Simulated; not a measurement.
input.yaml

```yaml
crystal:
  lattice:
    - [-2.022753214, 2.022753214, 2.022753214]
    - [2.022753214, -2.022753214, 2.022753214]
    - [2.022753214, 2.022753214, -2.022753214]
  atoms:
    - { symbol: "Y", position: [0.0, 0.0, 0.0] }
hamiltonian:
  xc: pbe
  pseudopotentials:
    kind: paw
    paw:
      "Y": "pseudopotentials/Y.paw"
basis:
  ecutwfc: 420
  fft_grid_basis: typed
kpoints:
  mp_grid: { grid: [18, 18, 18], shift: [0, 0, 0] }
magnetization:
  spin_polarized: false
scf:
  occupations: { method: fermi_dirac, width: 0.1 }
```

Terminal output

```
Engine: dft, x86_64-unknown-linux-gnu
Pseudopotentials: kind: paw
Pseudopotential: Y, paw, valence charge 11, recommended cutoff 420 eV (normal) 
Functional definition: PBE
  parameter kappa = 0.804
  parameter beta = 0.06672455060314922
  exchange = pbe_x(kappa = kappa, mu = beta*pi^2/3)
  correlation = pbe_c(beta = beta)
Crystal: 1 atoms, lattice volume = 33.105 Å³
Basis set: ecut = 420 eV, 627 PW (Γ)
Bands: 10, of which v1, the nominal top of the filled ones, is band 6 counted from 1 (5 counted from 0)
Symmetry: 48 space group operations
Space group: Im-3m (ITA 229), of the structure as read, at distance tolerance 3.2e-5 Å
k-points: 195 of 5832
Non-local potential: Y, projectors of the file, l = 0: 3, l = 1: 2, l = 2: 2, l = 3: 1
PAW form: soft (Blöchl's): semilocal exchange-correlation on the pseudo side does not see the compensation charge
PAW one-centre angular grid: Y, 590 points (default); XC on 64 Gauss nodes
Initial density: superposition of atomic densities (neutral atoms: chi_scale 0, normalization atom), corrected by the library's trained network
Initial wavefunctions: pseudopotential atomic-orbital guess
Functional: x = pbe(κ = 0.804, μ = 0.2195149727645171), c = pbe(β = 0.06672455060314922)
SCF iter   1: F=—  HF=-3848.585880 eV  |F-HF|=—  |Δ(HF+E_count)|=         —  Δρ=1.23e-3  dr2=1.77e-4  ethr=1.77e-3  ⟨swp⟩=5.0  Hψ=11076  notcnv=0
SCF iter   2: F=—  HF=-3848.586120 eV  |F-HF|=—  |Δ(HF+E_count)|=   2.40e-4  Δρ=7.61e-4  dr2=7.17e-5  ethr=1.61e-6  ⟨swp⟩=2.5  Hψ=4923  notcnv=0
SCF iter   3: F=—  HF=-3848.586285 eV  |F-HF|=—  |Δ(HF+E_count)|=   1.66e-4  Δρ=1.19e-4  dr2=5.71e-6  ethr=6.52e-7  ⟨swp⟩=3.0  Hψ=3368  notcnv=0
SCF iter   4: F=—  HF=-3848.586284 eV  |F-HF|=—  |Δ(HF+E_count)|=   1.45e-6  Δρ=7.06e-5  dr2=1.41e-6  ethr=5.19e-8  ⟨swp⟩=2.3  Hψ=2800  notcnv=0
iter 5 did not close the SCF: its close was put off for the readings that it lacked (scf_convergence_deferred on its scf_iter line)
SCF iter   5: F=-3848.586284 eV  HF=-3848.586284 eV  |F-HF|=6.28e-9  |Δ(HF+E_count)|=   4.40e-7  Δρ=1.06e-5  dr2=1.99e-8  ethr=1.28e-8  ⟨swp⟩=2.2  Hψ=3065  notcnv=0
SCF iter   6: F=-3848.586284 eV  HF=-3848.586284 eV  |F-HF|=1.57e-9  |Δ(HF+E_count)|=   2.02e-9  Δρ=4.02e-6  dr2=3.10e-9  ethr=1.81e-10  ⟨swp⟩=1.0  Hψ=5592  notcnv=0
SCF 1 converged in 6 iterations: F = -3848.586284 eV  dr2 = 3.10e-9
SCF converged after 6 iterations
Free energy (F): -3848.586284 eV
Harris-Foulkes:  -3848.586284 eV  (|F-HF|=1.57e-9)
Internal energy: -3848.505781 eV  (E = F + TS)
E sigma→0 (E₀):  -3848.546032 eV
Entropy (-TS):   -0.080502 eV (-80.502 meV/atom)
Fermi energy:    9.375297 eV
--- Per-component energies (eV) ---
  E_band       = -123.064142
  E_kinetic    = 304.354389
  E_local      = -616.307684  (includes V_loc(G=0)·N_el)
  E_nonlocal   = 50.075778
  E_hartree    = 195.212506
  E_xc         = -172.797639
  E_vxc        = -198.345290  (∫ρ·V_xc dr)
  E_paw        = -2825.353334  (= ΣΔE_a)
  E_vpaw       = -53.265188  (= ΣTr[D̂ρ^β])
  E_aug_tail   = 0.000003  (compensation charges beyond the density's cutoff)
  E_ewald      = -783.689800
  E_smearing   = -0.080502  (= −TS)
  E_closure    = 0.000000  (closes the sum)
  Σ components = -3848.586284   (vs F -3848.586284, Δ=0.00e0)
```

The run behind this needed 3.8 s (wall time) on one thread (processor not recorded). The program was a development build.
